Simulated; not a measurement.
Theory: DFT PBE, scalar-relativistic, plane waves, PAW. Cutoff 420 eV, Γ-centred meshes of about 0.25 Å⁻¹ or finer for metals and 0.3 Å⁻¹ for insulators (2π included), Gaussian smearing. Collinear spin where magnetic atoms keep a moment.

Relaxed structures of Nb₂MoN₃, with energies over the first row. Coordination counts N atoms around Mo and Nb (those within 1.25 times the shortest such distance or 1.15 times the sum of covalent radii, 1.27 where that leaves under three).

| # | form | sites | V (Å³/atom) | coordination | ΔE (meV/atom) | moments |
| --- | --- | --- | --- | --- | --- | --- |
| 1 | P-6m2 | Nb 2g; Mo 1a; N 2h, 1d | 10.7 | Nb 6, Mo 6 | 0 | no moments |
| 2 | P6_3/mmc | Nb 4f; Mo 2c; N 2a, 4f | 10.6 | Nb 6, Mo 6 | 83 | no moments |

A further structure, relaxed alike (no moments):

```
Nb Mo N
1.0
     5.08345    0.00000    0.00000
    -2.54173    4.40240    0.00000
     0.00000    0.00000    2.86223
Nb Mo N
2 1 3
Direct
  0.33333 0.66667 0.00000
  0.66667 0.33333 0.00000
  0.00000 0.00000 0.00000
  0.33241 0.00000 0.50000
  0.66759 0.66759 0.50000
  0.00000 0.33241 0.50000
```

Question: Where does it fall in the ranking, and at what energy?

Answer: It is the lowest, 28 meV/atom below row 1, with space group P-62m (No. 189) and 10.7 Å³/atom. Counting N atoms around Mo and Nb, this cell and row 1 both have Nb 6, Mo 6. Nb has 6 N at 2.22 Å, 5 Nb at 2.86–2.93 Å and 3 Mo at 2.93 Å; Mo has 6 N at 2.21 Å, 2 Mo at 2.86 Å and 6 Nb at 2.93 Å; N has 2 Mo at 2.21 Å and 4 Nb at 2.22 Å.

The k mesh leaves some 4 meV/atom of noise in the energy of each metallic cell. Trial moments fell under 0.15 μB along the way in P-62m, P-6m2 and P6_3/mmc; another start might hold them. With atoms moved at random, the further cell came back. Row 1 and row 2 had no clear such test and can be saddle points. Some structure types and database cells were kept out of the candidates from the start, so a known form may be missing.

Wall times, where recorded: PBE cell relaxation (6 runs, 6 to 12 atoms), 21 s to 2.2 min each on one thread; PBE phonon run, 7.2 min on 3 threads. They ran on Intel Xeon Platinum 8488C (Sapphire Rapids). Launch command of the longest: `dft run input.yaml --threads 3 --pin off --max-ram 7680MiB --backend cpu --events-out ev --progress --plain --runs-dir out`. The times give a sense of scale, and aren't a controlled comparison. The hosts were shared, and the program was a development build.
